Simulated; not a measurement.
# Sr3P: before and after

Computed with DFT PBE, scalar-relativistic, plane waves, PAW. All cells share a 420 eV cutoff and Γ-centred k meshes spaced at most 0.3 Å⁻¹ (0.19 for metals, 2π included).

The start was the A15 type (Pm-3n, No. 223), relaxed within its symmetry. A cell of 8 atoms (1 times the primitive one) was then disturbed at random, relaxed without symmetry and relaxed once more on a fine mesh. For metals, differences of a few meV/atom aren't resolved.

Before:

```cif
data_structure
_symmetry_space_group_name_H-M 'Pm-3n'
_symmetry_Int_Tables_number 223
_cell_length_a 6.5565
_cell_length_b 6.5565
_cell_length_c 6.5565
_cell_angle_alpha 90.000
_cell_angle_beta 90.000
_cell_angle_gamma 90.000
_cell_volume 281.85
loop_
_atom_site_label
_atom_site_type_symbol
_atom_site_symmetry_multiplicity
_atom_site_Wyckoff_symbol
_atom_site_fract_x
_atom_site_fract_y
_atom_site_fract_z
_atom_site_occupancy
Sr1 Sr 6 c 0.00000 0.50000 0.25000 1
P1 P 2 a 0.00000 0.00000 0.00000 1
```

After:

```
Sr P
1.0
     5.08829   -5.88755    0.00000
     5.08829    5.88755    0.00000
    -2.67715    0.00000    5.50466
Sr P
6 2
Direct
  0.97710 0.70681 0.66404
  0.10576 0.27822 0.85745
  0.37888 0.62112 0.50000
  0.66131 0.33869 0.00000
  0.29319 0.02290 0.33596
  0.72178 0.89424 0.14255
  0.35407 0.99177 0.85525
  0.00823 0.64593 0.14475
```

Q: Is this a distortion of the same structure or a reconstruction, and what lowers the energy?

A: A reconstruction, from Pm-3n (No. 223) to C2 (No. 5). Each Sr has on average 8.3 Sr contacts in place of 10, longer on average (3.87 → 4.08 Å); P–Sr bonds form, at 3.06 Å where the closest pair was 3.67 Å apart.

Q: What does it gain?

A: 536 meV/atom, with the volume going from 35.23 to 41.23 Å³/atom. Against the elements the energy goes from -0.02 to -0.56 eV/atom.

Cost: 4 runs of about 24 core-minutes in all, on Arm Neoverse V1 (shared hosts).